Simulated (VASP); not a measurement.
Set up this calculation in VASP 6.6.1, as the native input.

| Item | Value |
| --- | --- |
| Task | single point |
| Functional | LDA |
| Potentials or basis | VASP PAW LDA potentials, release 64 (Ni, O) |
| Cutoff | 520 eV |
| k mesh | 7 × 7 × 7 |
| Occupations | gaussian, width 0.05 eV |
| Spin | collinear spin, zero start |
| Starting moments | [0.0, 0.0] μB |
| Hubbard terms | Ni d U = 6 eV |
| Further INCAR settings | ALGO = Normal; EDIFF = 1e-06 |

The structure of NiO lies in POSCAR:

```
NiO
1.0
    0.0000000000      2.2835484600      2.2835484600
    2.2835484600      0.0000000000      2.2835484600
    2.2835484600      2.2835484600      0.0000000000
Ni O
1 1
Direct
    0.0000000000      0.0000000000      0.0000000000
    0.2500000000      0.2500000000      0.2500000000
```

Measurements of this composition are mostly on another form, of space group No. 225.

These files were run (other wordings do the same):

INCAR

```
ALGO = Normal
EDIFF = 1E-6
ENCUT = 520
GGA = CA
ISIF = 2
ISMEAR = 0
ISPIN = 2
LASPH = T
LCHARG = F
LDAU = T
LDAUJ = 0 0
LDAUL = 2 -1
LDAUPRINT = 1
LDAUTYPE = 2
LDAUU = 6 0
LMAXMIX = 4
LORBIT = 11
LREAL = F
LWAVE = F
MAGMOM = 0 0
NELM = 100
PREC = Accurate
SIGMA = 0.05
```

KPOINTS

```
k-points
0
Gamma
  7 7 7
```

Potentials or basis: VASP PAW LDA potentials, release 64 (Ni, O).

Run with:

```bash
$ cat potpaw_LDA.64/Ni/POTCAR potpaw_LDA.64/O/POTCAR > POTCAR
$ mpirun -np 1 vasp_std > vasp.out
```

Results of the run:

| Property | Result |
| --- | --- |
| Pressure | -30.4 GPa |
| Band gap on the k mesh | none (metal or under the smearing width) |
| Net moment | 0.00 μB per cell |
| Valence electrons inside the program's atomic spheres | Ni 9.25; O 4.84 |

Caveat: the pressure on the cell as given is tens of GPa.

Wall time 4.8 s on 1 thread of Intel(R) Xeon(R) 6975P-C (Granite Rapids), on a shared host, peak memory 0.13 GiB.
